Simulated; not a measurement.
**Ti3RuO8 (R-3) at 3 levels of theory**

One geometry, relaxed with PBE; plane waves with PAW potentials, scalar-relativistic. Collinear spin, ending at 2.0 μB a primitive cell. +U rows take U_eff Ti 4.00 eV on the d shells. Gaps are the least over mesh and band path; pressure is positive in compression.

```cif
data_structure
_symmetry_space_group_name_H-M 'R-3:H'
_symmetry_Int_Tables_number 148
_cell_length_a 6.8979
_cell_length_b 6.8979
_cell_length_c 8.5919
_cell_angle_alpha 90.000
_cell_angle_beta 90.000
_cell_angle_gamma 120.000
_cell_volume 354.04
loop_
_atom_site_label
_atom_site_type_symbol
_atom_site_symmetry_multiplicity
_atom_site_Wyckoff_symbol
_atom_site_fract_x
_atom_site_fract_y
_atom_site_fract_z
_atom_site_occupancy
Ti1 Ti 9 d 0.33333 0.16667 0.16667 1
Ru1 Ru 3 b 0.33333 0.66667 0.16667 1
O1 O 18 f 0.55971 0.62166 0.28181 1
O2 O 6 c 0.33333 0.66667 0.82277 1
```

```json
{"level": "PBE", "cutoff (eV)": "420", "k mesh": "12×12×12", "gap (eV)": "0", "pressure (GPa)": "0.0", "largest moment (μB)": "1.08"}
{"level": "r2SCAN", "cutoff (eV)": "500", "k mesh": "12×12×12", "gap (eV)": "0", "pressure (GPa)": "-5.5", "largest moment (μB)": "1.15"}
{"level": "PBE+U", "cutoff (eV)": "420", "k mesh": "12×12×12", "gap (eV)": "0", "pressure (GPa)": "2.8", "largest moment (μB)": "1.07"}
```

The state reached may not be the lowest one.

The structure comes from a generated guess; another structure or a mixture of phases may lie lower.

Timing: 4 of the runs behind this (inputs of 12 atoms) needed 3.4 to 8.2 min of wall time each, on 4 threads of Intel Xeon at 2.7 GHz. For example: PBE cell relaxation, 4 min; PBE+U single point, 4.7 min; r2SCAN single point, 8.2 min. The times give a sense of scale, and aren't a controlled comparison. The hosts were shared, and the program was a development build.
